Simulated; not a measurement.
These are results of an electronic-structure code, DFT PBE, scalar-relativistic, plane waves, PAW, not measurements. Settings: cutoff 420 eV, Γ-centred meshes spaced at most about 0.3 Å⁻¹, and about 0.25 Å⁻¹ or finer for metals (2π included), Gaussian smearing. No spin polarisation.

Each guess is relaxed in cell and atoms at zero pressure, on a coarse mesh first where it starts far from rest and then on a converged one. The steps can't lower the symmetry of the start, but it can rise. Energies are static (0 K, no zero-point motion).

Two unrelaxed guesses for Si₅W:

A.

```
CELL_PARAMETERS angstrom
3.80908 0.00000 0.00000
-1.90454 3.29876 0.00000
0.00000 0.00000 7.71400
ATOMIC_POSITIONS crystal
Si 0.33333 0.66667 0.73178
Si 0.33333 0.66667 0.26822
Si 0.66667 0.33333 0.26822
Si 0.66667 0.33333 0.73178
Si 0.00000 0.00000 0.00000
W 0.00000 0.00000 0.50000
```

B.

```
CELL_PARAMETERS angstrom
0.00000 3.56085 3.56085
3.56085 0.00000 3.56085
3.56085 3.56085 0.00000
ATOMIC_POSITIONS crystal
Si 0.12500 0.62500 0.62500
Si 0.62500 0.62500 0.62500
Si 0.62500 0.12500 0.62500
Si 0.62500 0.62500 0.12500
Si 0.25000 0.25000 0.25000
W 0.00000 0.00000 0.00000
```

Question: Which guess leads to the lower structure, and by how much?

Answer: A ends lower, by 221 meV/atom. A: P6/mmm at 16.2 Å³/atom → P6/mmm at 14.4 Å³/atom; B: F-43m at 15.1 Å³/atom → F-43m at 14.0 Å³/atom. Counting Si atoms around W (those within 1.25 times the shortest such distance or 1.15 times the sum of covalent radii, 1.27 where that leaves under three; a plus sign parts nearer from farther groups), the end of A has W 2+12 and the end of B has W 16. The end of A and the end of B both hold Si–Si bonds in all directions. End of A. Conventional cell: a = 4.472 Å, c = 4.977 Å. Si on a site of symmetry 3m is surrounded by 5 Si at 2.46–2.58 Å, 3 W at 2.86 Å and 3 Si at 2.87 Å; Si on a site of symmetry 6/mmm has 2 W at 2.49 Å and 12 Si at 2.87 Å; W has 2 Si at 2.49 Å and 12 Si at 2.86 Å. End of B. Conventional cell: a = 6.951 Å. Around Si on a site of symmetry 3m lie 6 Si at 2.45–2.47 Å, 3 Si at 2.88 Å and 3 W at 2.88 Å; Si on a site of symmetry -43m has 12 Si at 2.88 Å and 4 W at 3.01 Å; around W lie 16 Si at 2.88–3.01 Å.

Ends held by symmetry can be saddle points. Neither end is the lowest form computed: that has Si and W ordered on hcp sites, space group P-62m (No. 189) and lies 142 meV/atom below the better end. Even the lowest of the cells shown lies +0.38 eV/atom against the elements. Spin–orbit coupling, which can matter for W, is left out. Some candidate types were left out of the draw beforehand, so a known form may be missing.
